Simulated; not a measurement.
Computed with DFT PBE, scalar-relativistic, plane waves, PAW. Settings: cutoff 420 eV, Γ-centred meshes spaced at most about 0.3 Å⁻¹, and about 0.25 Å⁻¹ or finer for metals (2π included), Gaussian smearing. No spin polarisation in the final relaxations.

These are static total energies at zero pressure.

Compare these two cells of Be2B3, each relaxed at this level.

1.

```
CELL_PARAMETERS angstrom
3.56521 0.00000 0.00000
-1.78261 3.08757 0.00000
0.00000 0.00000 4.20017
ATOMIC_POSITIONS crystal
Be 0.00000 0.00000 0.00000
Be 0.00000 0.00000 0.50000
B 0.50000 0.00000 0.50000
B 0.00000 0.50000 0.50000
B 0.50000 0.50000 0.50000
```

2.

```
CELL_PARAMETERS angstrom
3.23718 0.00000 0.00000
-1.61859 2.80348 0.00000
0.00000 0.00000 4.78544
ATOMIC_POSITIONS crystal
Be 0.33333 0.66667 0.00000
Be 0.66667 0.33333 0.00000
B 0.33333 0.66667 0.50000
B 0.66667 0.33333 0.50000
B 0.00000 0.00000 0.00000
```

**Question.** Which is lower in energy, and by how much?

**Answer.** Cell 2 is lower, by 123 meV/atom. Cell 1 has space group P6/mmm (No. 191), 9.2 Å³/atom and no gap on its mesh; cell 2 has space group P6/mmm (No. 191), 8.7 Å³/atom and no gap. Counting B atoms around Be (those within 1.25 times the shortest such distance or 1.15 times the sum of covalent radii, 1.27 where that leaves under three; the shortest distance is added where it exceeds 1.18 times the sum of covalent radii; a slash parts the counts of unlike sites), cell 1 has Be 6/12 from 2.8 Å and cell 2 has Be 3. Cell 1 and cell 2 both hold B–B nets. Even the lower one lies +0.75 eV/atom against the reference forms of the elements (uncorrected), so neither is stable at this level. In cell 1, around Be on its first site lie 2 Be at 2.10 Å; Be on its second site has 6 B at 1.78 Å and 2 Be at 2.10 Å; B has 2 Be at 1.78 Å and 4 B at 1.78 Å. In cell 2, Be is surrounded by 3 B at 1.87 Å and 3 Be at 1.87 Å; B on a site of symmetry -6m2 is surrounded by 3 B at 1.87 Å; B on a site of symmetry 6/mmm is surrounded by 6 Be at 1.87 Å. Both come from invented guesses. A third cell relaxed alike, in Pmm2, lies 0.44 eV/atom below the lower of the two.

No dispersion correction is applied, so the spacing and binding between layers, chains or molecules are poorly described (P6/mmm at 8.7 Å³/atom), and this can change margins and order among such cells. A magnetic state wasn't ruled out in cells without spin, among them P6/mmm at 9.2 Å³/atom, P6/mmm at 8.7 Å³/atom. Cells relaxed within their symmetry can be saddle points.

Cost: 3 of the runs behind this (PBE cell relaxation; inputs of 5 to 10 atoms) took 29 s to 5.6 min of wall time each, on one thread of Arm Neoverse N1. Launch command: `dft run input.yaml --threads 1 --pin off --max-ram 2560MiB --backend cpu --events-out ev --progress --plain --runs-dir out`. The hosts were shared with other jobs. The program was a development build.
